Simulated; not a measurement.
Two free-standing sheets computed with a PAW code: PtSe2 (1T monolayer, relaxed with r2SCAN, a = 3.703 Å); ZrS2 (2H monolayer, relaxed with r2SCAN, a = 3.578 Å). Levels count from the vacuum; they are Kohn-Sham or hybrid levels of free sheets, without interface dipoles, strain from stacking or quasiparticle shifts. The cells were built from prototypes, so some may not be known phases; no magnetic order is allowed.

```
    level  PtSe2 valence top (eV)  PtSe2 conduction bottom (eV)  ZrS2 valence top (eV)  ZrS2 conduction bottom (eV)
   r2SCAN                   -5.96                         -4.37                  -7.16                        -5.89
    HSE06                   -6.13                         -4.19                  -7.55                        -5.75
HSE06+SOC                   -5.91                         -4.16                  -7.54                        -5.75
     PBE0                   -6.46                         -3.90                  -7.93                        -5.41
```

Work out the band offsets of the pair with HSE06+SOC.
Valence offset: -5.91 − (-7.54) = 1.63 eV, with PtSe2 on top. Conduction offset: |-4.16 − (-5.75)| = 1.59 eV, with ZrS2 lower.

Which type of alignment is that, and where do carriers collect?
Type II: holes collect in PtSe2 and electrons in ZrS2, across an interlayer gap of -5.75 − (-5.91) = 0.16 eV. All levels in the table give this type.

What is the lattice mismatch?
(3.578 − 3.703)/3.703 = -3.4 %, so a stack forms a moiré pattern or strains both layers.

Do the edges of ZrS2 straddle the water redox levels at pH 0, −4.44 and −5.67 eV?
The conduction bottom, -5.75 eV, lies 1.31 eV below H⁺/H₂, and the valence top, -7.54 eV, 1.87 eV below O₂/H₂O: no.

Only the levels marked +SOC include spin-orbit coupling.

Where an edge lies off the special points, it is a point of the mesh or the k point where a search put PBE's edge or least direct gap, reused for the other functionals, whose own edges may lie a little apart.

The meshes of the hybrids are coarse, so their gaps aren't converged to the digits shown.

Timing: 14 timed runs behind this (inputs of 3 atoms) needed 6.2 to 70 s of wall time each (median 21 s), on 2 threads of AMD EPYC 7R13 (Zen 3), plus one NVIDIA H100 GPU for 10 of the runs. For example: PBE band structure (2 runs), 6.2 to 7.6 s each on 2 threads; r2SCAN relaxation (2 runs), 12 to 21 s each on one NVIDIA H100 GPU, with 2 threads; PBE relaxation (2 runs), 20 to 28 s each on one NVIDIA H100 GPU, with 2 threads; HSE06 single point (2 runs), 36 to 66 s each on one NVIDIA H100 GPU, with 2 threads. The times give a sense of scale, and aren't a controlled comparison. The hosts were shared with other jobs. The program was a development build.
